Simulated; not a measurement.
# What a trial cell of Sn3Ru relaxes into

Level of theory: DFT PBE, scalar-relativistic, plane waves, PAW. Cutoff 420 eV, Γ-centred k mesh, Gaussian smearing, no spin polarisation in the final step.

Sn3Ru was placed on the A15 structure type (Pm-3n, No. 223), with Ru in place of Si, Sn in place of Cr, at a guessed volume.

```
Sn Ru
1.0
     5.71655    0.00000    0.00000
     0.00000    5.71655    0.00000
     0.00000    0.00000    5.71655
Sn Ru
6 2
Direct
  0.00000 0.50000 0.25000
  0.00000 0.50000 0.75000
  0.25000 0.00000 0.50000
  0.75000 0.00000 0.50000
  0.50000 0.75000 0.00000
  0.50000 0.25000 0.00000
  0.00000 0.00000 0.00000
  0.50000 0.50000 0.50000
```

Steps on the 4×4×4 mesh (8 atoms). 5 of 5 steps are shown, and the free energy counts from the last. Trial steps that were taken back and renewals of the plane-wave basis can be among the rows.

```
step  ΔF (meV/atom) V (Å³/atom) P (GPa)
   1           21.7        23.35    -4.54
   2           20.5        20.64     5.72
   3           -0.2        22.07    -0.59
   4           -0.5        21.93    -0.06
   5            0.0        21.93    -0.06
```

A final relaxation ran on a 8×8×8 mesh. The relaxed crystal, Pm-3n (No. 223):

Space group Pm-3n (No. 223). a = 5.593 Å, b = 5.593 Å, c = 5.593 Å, α = 90.00°, β = 90.00°, γ = 90.00°
```
atom site symmetry x y z
  Sn    6c     -4m.2  0.0000  0.5000  0.2500
  Ru    2a m-3.  0.0000  0.0000  0.0000
```

```yaml
Volume_per_atom: 21.87 Å³
Density: 8.68 g/cm³
Energy_over_the_elements: 0.35 eV/atom
Gap_on_the_8×8×8_mesh: 0 eV (a metal)
```

Energies over the elements count from the elements' standard structures at the same level, with no empirical corrections.

The final run used a 8×8×8 mesh on its 8-atom cell and 0.10 eV smearing. For metals, differences of a few meV/atom aren't resolved.

A structure relaxed within its symmetry needn't be a true minimum.

Time and hardware: 5 timed runs behind this (inputs of 2 to 8 atoms) took 5.1 s to 3.8 min of wall time each (median 15 s), on 1 to 4 threads (processor not recorded). Among them: PBE single point, 15 s on one thread; PBE cell relaxation (2 runs), 87 s to 3.8 min each on one thread. Launch command of the longest: `dft run input.yaml --threads 1 --pin off --max-ram 2560MiB --backend cpu --events-out ev --progress --plain --runs-dir out`. This isn't a like-for-like benchmark. The program was a development build.
